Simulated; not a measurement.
Theory: DFT PBE, scalar-relativistic, plane waves, PAW. All cells share a 420 eV cutoff and Γ-centred k meshes spaced at most about 0.3 Å⁻¹ (about 0.25 or finer for metals, 2π included). Spin is collinear in cells that carry moments; the others ran without spin or lost their moments.

These are static total energies at zero pressure.

Question: Which of these relaxed structures of Cr₃As₂ is the lowest in energy?
A.
(parallel moments up to 1.7 μB, with smaller opposite ones on Cr)
```
Cr As
1.0
     3.50346    0.00000    0.00000
     0.00000    3.50346    0.00000
     0.00000    0.00000    6.24487
Cr As
3 2
Direct
  0.50000 0.00000 0.98381
  0.00000 0.50000 0.98381
  0.00000 0.00000 0.30782
  0.00000 0.00000 0.70450
  0.50000 0.50000 0.29007
```

B.
(parallel moments up to 2.0 μB)
```
Cr As
1.0
     3.93532    0.00000    0.00000
    -1.96766    3.40809    0.00000
     0.00000    0.00000    5.78653
Cr As
3 2
Direct
  0.66667 0.33333 0.34867
  0.33333 0.66667 0.65133
  0.00000 0.00000 0.00000
  0.66667 0.33333 0.77377
  0.33333 0.66667 0.22623
```

C.
(no moments)
```
Cr As
1.0
     4.05241    0.00000    0.00000
    -2.02621    3.50949    0.00000
     0.00000    0.00000    4.89937
Cr As
3 2
Direct
  0.33333 0.66667 0.73879
  0.00000 0.00000 0.00000
  0.33333 0.66667 0.26121
  0.00000 0.00000 0.50000
  0.66667 0.33333 0.00000
```

Answer: C. The next of these, A, lies 65 meV/atom higher. Forms: C P-6m2; A P4mm; B anti-La2O3 (A sesquioxide) type, P-3m1. Counting As atoms around Cr (those within 1.25 times the shortest such distance or 1.15 times the sum of covalent radii; a slash parts the counts of unlike sites): C has Cr 5/6; A has Cr 4/5; B has Cr 4/6. All come from invented guesses. The lowest form computed is the arrangement of C with opposed moments near 1.7 μB (P-6m2), 31 meV/atom below it.

Another magnetic order may lie lower. Cells relaxed within their symmetry can be saddle points. Some types were kept out of the candidates beforehand, so the set may lack a known form.
